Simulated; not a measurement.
All-electron card of VS

```yaml
crystal:
  lattice:
    - [0.00000, 2.68120, 2.68120]
    - [2.68120, 0.00000, 2.68120]
    - [2.68120, 2.68120, 0.00000]
  atoms:
    - { symbol: V, position: [0.00000, 0.00000, 0.00000] }
    - { symbol: S, position: [0.25000, 0.25000, 0.25000] }
```

Atoms are numbered in the order listed.

The conventional cell has a = 5.362 Å, b = 5.362 Å, c = 5.362 Å, α = 90.00°, β = 90.00°, γ = 90.00°. V (atom 1) is surrounded by 4 S at 2.32 Å. S (atom 2) has 4 V at 2.32 Å as nearest neighbours.

The structure comes from a relaxation in the same program, started in the zincblende type, and has space group F-43m. Whether it is a known phase or the ground state wasn't checked.

The magnetic state is the one reached from the start moments; no search over orders was made, so it needn't be the ground state.

All numbers are computed: DFT, PBE, all-electron LAPW, scalar-relativistic; DFT, PBE, PAW with the program's default frozen-core files, scalar-relativistic; DFT, PBE, all-electron PAW with datasets made for the crystal, scalar-relativistic.

For LAPW: a Γ-centred 14×14×14 k mesh, Fermi–Dirac smearing of 0.05 eV, basis error target 1 meV/atom, spin-polarised from start moments V1 1.5 μB. PAW takes a cutoff of 420 eV at this cell. The crystal-made all-electron datasets (AE datasets) take a cutoff of 280 eV at this cell. The runs share mesh, smearing and spin set-up. Values come from LAPW unless marked.

```
Pressure at this cell : 0.04 GPa
Volume per atom       : 19.27 Å³
```

(1) Predict this quantity. Moments in the spheres.

(2) Contact hyperfine fields (crystal-made datasets): what does the calculation give?

(3) Löwdin charges (with 0.20 e of the cell spilling out of the atomic basis, so their sizes and signs hang on that basis): what does the calculation give?

(4) Give the computed value. Bader charges (from the PAW run).

(5) Give the computed value. Band gap.

(6) Predict this quantity. Density of states at the Fermi level (0.2 eV bin).

(7) Predict this quantity. Moment of the cell.

Results:

(1) V1 1.99, S2 -0.04 μB.

(2) V1 0.9, S2 -7.8 T, core polarisation included, positive along the moment of the spin-up electrons.

(3) V1 0.61, S2 -0.40 e.

(4) V1 +1.23, S2 -1.23 e.

(5) none: bands cross the Fermi level, a metal.

(6) 0.99 states/eV per cell.

(7) 2.24 μB.

Timing: 3 timed runs behind this (inputs of 2 atoms) took 34 to 68 s of wall time each, on one thread (processor not recorded). The program was a development build.
